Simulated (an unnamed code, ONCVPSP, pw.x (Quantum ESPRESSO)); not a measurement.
# What a changed setting does to a pw.x run (bcc Sn)

Potential: optimised norm-conserving Vanderbilt (ONCV), ONCVPSP 4.0.1.1 (patched build), PBE; core [Ar] 3d10, reference 4s2 4p6 4d10 5s2 5p1.75; waves: 4s+5s: rc 1.55 bohr, ncon 4, nbas 7, qcut 6.5 1/bohr, 2 projectors; 4p+5p: rc 1.45 bohr, ncon 4, nbas 8, qcut 10.2 1/bohr, 2 projectors; 4d: rc 1.60 bohr, ncon 5, nbas 9, qcut 9.3 1/bohr, 1 projector; local part: polynomial inside 1.10 bohr (lpopt 5, dvloc0 0 Ha); core correction: none.

The reference run (k-mesh 12³, cutoffs 95/380 Ry, Fermi–Dirac 0.01 Ry, mixing_beta 0.4, conv_thr 1e-9, no spin) gives -0.18 GPa at 27.788 Å³/atom, where all-electron LAPW gives -0.26 GPa. This run, with its own iteration cap, changes k-mesh points per axis to 1, a wrong or extreme entry chosen on purpose.

```
&control
  calculation='scf', prefix='x', pseudo_dir='./', outdir='./tmp', tstress=.true., disk_io='none'
/
&system
  ibrav=0, nat=1, ntyp=1, ecutwfc=95, ecutrho=380, nbnd=20,
  occupations='smearing', smearing='fd', degauss=0.01
/
&electrons
  conv_thr=1e-09, mixing_beta=0.4, electron_maxstep=70
/
ATOMIC_SPECIES
Sn 1.0 Sn.UPF
CELL_PARAMETERS angstrom
  -1.90809107 1.90809107 1.90809107
  1.90809107 -1.90809107 1.90809107
  1.90809107 1.90809107 -1.90809107
ATOMIC_POSITIONS crystal
Sn 0.0000 0.0000 0.0000
K_POINTS automatic
1 1 1 0 0 0
```

```bash
pw.x < Sn.scf.in > Sn.scf.out
```

Problem. How does the run end?

Solution. It converges in 8 iterations; the free energy moves by +10.78 eV/atom and the pressure by +70.37 GPa. The result is not a property of the crystal.

```
Message from routine setup:
     using ibrav=0 with symmetry is DISCOURAGED, use correct ibrav instead
     lattice parameter (alat)  =       6.2454  a.u.
     unit-cell volume          =     187.5227 (a.u.)^3
     number of electrons       =        22.00
     number of Kohn-Sham states=           20
     kinetic-energy cutoff     =      95.0000  Ry
     charge density cutoff     =     380.0000  Ry
     scf convergence threshold =      1.0E-09
     Exchange-correlation= PBE
     number of k points=     1  Fermi-Dirac smearing, width (Ry)=  0.0100
     iteration #  1     ecut=    95.00 Ry     beta= 0.40
     total energy              =    -428.63565390 Ry
     estimated scf accuracy    <       0.07756782 Ry
     iteration #  2     ecut=    95.00 Ry     beta= 0.40
     total energy              =    -428.64845999 Ry
     estimated scf accuracy    <       0.00528422 Ry
     iteration #  3     ecut=    95.00 Ry     beta= 0.40
     total energy              =    -428.65051163 Ry
     estimated scf accuracy    <       0.00095970 Ry
     iteration #  4     ecut=    95.00 Ry     beta= 0.40
     total energy              =    -428.65069339 Ry
     estimated scf accuracy    <       0.00000598 Ry
     iteration #  5     ecut=    95.00 Ry     beta= 0.40
     total energy              =    -428.65069571 Ry
     estimated scf accuracy    <       0.00000136 Ry
     iteration #  6     ecut=    95.00 Ry     beta= 0.40
     total energy              =    -428.65069608 Ry
     estimated scf accuracy    <       0.00000067 Ry
     iteration #  7     ecut=    95.00 Ry     beta= 0.40
     total energy              =    -428.65069620 Ry
     estimated scf accuracy    <          9.6E-09 Ry
     iteration #  8     ecut=    95.00 Ry     beta= 0.40
     the Fermi energy is    20.5631 ev
!    total energy              =    -428.65069620 Ry
     estimated scf accuracy    <          3.9E-10 Ry
     smearing contrib. (-TS)   =      -0.03819085 Ry
     The total energy is F=E-TS. E is the sum of the following terms:
     one-electron contribution =    -293.06974656 Ry
     hartree contribution      =     144.37636725 Ry
     xc contribution           =     -35.67320732 Ry
     ewald contribution        =    -244.24591873 Ry
     convergence has been achieved in   8 iterations
          total   stress  (Ry/bohr**3)                   (kbar)     P=      701.89
     Message from routine punch:
     Nothing written, as per user request (disk_io='none')
```

The run took about 1.3 s on one core of a shared host (AMD EPYC 9R45 96-Core Processor, 96 threads, 376 GiB, load 32).

Quantum ESPRESSO was version 7.5.
